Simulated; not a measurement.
## Relaxing BPd3

Theory: DFT PBE, scalar-relativistic, plane waves, PAW.

The start puts BPd3 on the Cu3Au (L1_2) structure type (Pm-3m, No. 221), with B in place of Au, Pd in place of Cu, at a guessed volume.

Input of the last, converged step (default PAW datasets):

```yaml
crystal:
  lattice:
    - [3.7709182834, 0.0, 0.0]
    - [0.0, 3.7709182834, 0.0]
    - [0.0, 0.0, 3.7709182834]
  atoms:
    - { symbol: B, position: [0.0, 0.0, 0.0] }
    - { symbol: Pd, position: [0.0, 0.5, 0.5] }
    - { symbol: Pd, position: [0.5, 0.0, 0.5] }
    - { symbol: Pd, position: [0.5, 0.5, 0.0] }
basis:
  ecutwfc: 420
kpoints:
  mp_grid: { grid: [12, 12, 12] }
hamiltonian:
  xc: pbe
scf:
  occupations: { method: gaussian, width: 0.1 }
output:
  forces: true
  stress: true
  eigenvalues: true
relax:
  adjacent_minimum: "off"
  f_tol: 0.01
  max_steps: 80
  cell: { stress_tol: 0.05 }
```

Launched as:

```bash
dft run input.yaml --threads 1 --pin off --max-ram 2560MiB --backend cpu --events-out ev --progress --plain --runs-dir out
```

The run took 17 s on 1 thread of Arm Neoverse V2, on a shared host, peak memory 0.39 GiB.

End of the output:

```
SCF converged after 8 iterations
Free energy (F): -21072.777762 eV
Harris-Foulkes:  -21072.777762 eV  (|F-HF|=3.64e-12)
Internal energy: -21072.754947 eV  (E = F + TS)
E sigma→0 (E₀):  -21072.766354 eV
Entropy (-TS):   -0.022815 eV (-5.704 meV/atom)
Fermi energy:    17.846893 eV
--- Per-component energies (eV) ---
  E_band       = -493.275863
  E_kinetic    = 1579.597416
  E_local      = -6153.026673  (includes V_loc(G=0)·N_el)
  E_nonlocal   = 663.726357
  E_hartree    = 2538.575780
  E_xc         = -535.973787
  E_vxc        = -670.333917  (∫ρ·V_xc dr)
  E_paw        = -11328.832567  (= ΣΔE_a)
  E_vpaw       = -990.391192  (= ΣTr[D̂ρ^β])
  E_aug_tail   = 0.000585  (compensation charges beyond the density's cutoff)
  E_ewald      = -7836.822058
  E_smearing   = -0.022815  (= −TS)
  E_closure    =  0.000000  (closes the sum)
  Σ components = -21072.777762   (vs F -21072.777762, Δ=0.00e0)
--- Forces (eV/Å), atoms counted from 1 ---
  atom   1  B      0.00000000     0.00000000     0.00000000
  atom   2  Pd     0.00000000     0.00000000     0.00000000
  atom   3  Pd     0.00000000     0.00000000     0.00000000
  atom   4  Pd     0.00000000     0.00000000     0.00000000
  max |Σ_I F_I| component: 6.80e-29 eV/Å
--- Stress (GPa, compression-positive) ---
       -0.047392       0.000000       0.000000
        0.000000      -0.047392       0.000000
        0.000000       0.000000      -0.047392
  P = ⅓ Tr σ = -0.0474 GPa (-0.474 kbar)
--- Relaxed structure (1 steps of the walk, 1 accepted, 1 SCFs on fresh bases) ---
  F+E_penalty+E_count = -21072.77776170 eV   max|allowed force component| = 3.847e-29 eV/Å   (the final SCF, on the basis selected at the relaxed cell)
  cell:  # Å, volume = 53.6218 Å³
    - [3.770918, 0.0, 0.0]
    - [0.0, 3.770918, 0.0]
    - [0.0, 0.0, 3.770918]
  atoms:
    - { symbol: B, position: [0.0, 0.0, 0.0] }
    - { symbol: Pd, position: [0.0, 0.5, 0.5] }
    - { symbol: Pd, position: [0.5, 0.0, 0.5] }
    - { symbol: Pd, position: [0.5, 0.5, 0.0] }
```

Total energies depend on the potentials used, so only differences within one code and one set of settings carry meaning.

The result has space group Pm-3m (No. 221). B is coordinated by 12 Pd at 2.67 Å; Pd has 4 B at 2.67 Å and 8 Pd at 2.67 Å.

Against the elements it lies at 0.43 eV/atom. Formation energies are uncorrected and refer to the elements' standard structures at the same level.

The k mesh leaves about 4 meV/atom of noise in metals.

A structure relaxed within its symmetry needn't be a true minimum.